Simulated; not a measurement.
All numbers below come from DFT PBE, scalar-relativistic, plane waves, PAW. All cells share a 420 eV cutoff and Γ-centred k meshes spaced at most about 0.3 Å⁻¹ (about 0.25 or finer for metals, 2π included). No spin polarisation.

All energies are static (0 K, no zero-point motion).

Two forms of YB3 were relaxed alike.

1.

Space group I4/mmm (No. 139). a = 3.574 Å, b = 3.574 Å, c = 7.589 Å, α = 90.00°, β = 90.00°, γ = 90.00°
```csv
atom,site,symmetry,x,y,z
Y,2a,4/mmm,0.0000,0.0000,0.0000
B,2b,4/mmm,0.5000,0.5000,0.0000
B,4d,-4m2,0.5000,0.0000,0.2500
```

2.

Space group Fm-3m (No. 225). a = 5.690 Å, b = 5.690 Å, c = 5.690 Å, α = 90.00°, β = 90.00°, γ = 90.00°
```json
{"atom": "Y", "site": "4a", "symmetry": "m-3m", "x": "0.0000", "y": "0.0000", "z": "0.0000"}
{"atom": "B", "site": "4b", "symmetry": "m-3m", "x": "0.5000", "y": "0.0000", "z": "0.0000"}
{"atom": "B", "site": "8c", "symmetry": "-43m", "x": "0.2500", "y": "0.7500", "z": "0.7500"}
```

Question: Which would you expect to be lower, and how large is the difference?

Answer: Cell 1 is lower, by 32 meV/atom. Cell 1 has the TiAl3 (D0_22) type, space group I4/mmm (No. 139), 12.1 Å³/atom and no gap on its mesh; cell 2 has the BiF3 (D0_3) type, space group Fm-3m (No. 225), 11.5 Å³/atom and no gap. Counting B atoms around Y (those within 1.25 times the shortest such distance or 1.15 times the sum of covalent radii; a plus sign parts nearer from farther groups), cell 1 has Y 12 and cell 2 has Y 8+6. The lower one is the more open, so pressure narrows the difference. Even the lower one lies +1.18 eV/atom against the reference forms of the elements (uncorrected), so neither is stable at this level. In cell 1, around Y lie 12 B at 2.53–2.61 Å; around B on a site of symmetry 4/mmm lie 4 Y at 2.53 Å and 8 B at 2.61 Å; B on a site of symmetry -4m2 is surrounded by 8 B at 2.53–2.61 Å and 4 Y at 2.61 Å. In cell 2, Y is surrounded by 8 B at 2.46 Å and 6 B at 2.84 Å; around B on a site of symmetry m-3m lie 8 B at 2.46 Å and 6 Y at 2.84 Å; around B on a site of symmetry -43m lie 4 B at 2.46 Å, 4 Y at 2.46 Å and 6 B at 2.84 Å. Both come from invented guesses. The lowest form computed isn't among them: it has space group Pmma (No. 51), 11.2 Å³/atom and lies 1.38 eV/atom below the best shown.

Cells relaxed within their symmetry can be saddle points. Some candidate types were left out of the draw beforehand, so a known form may be missing.
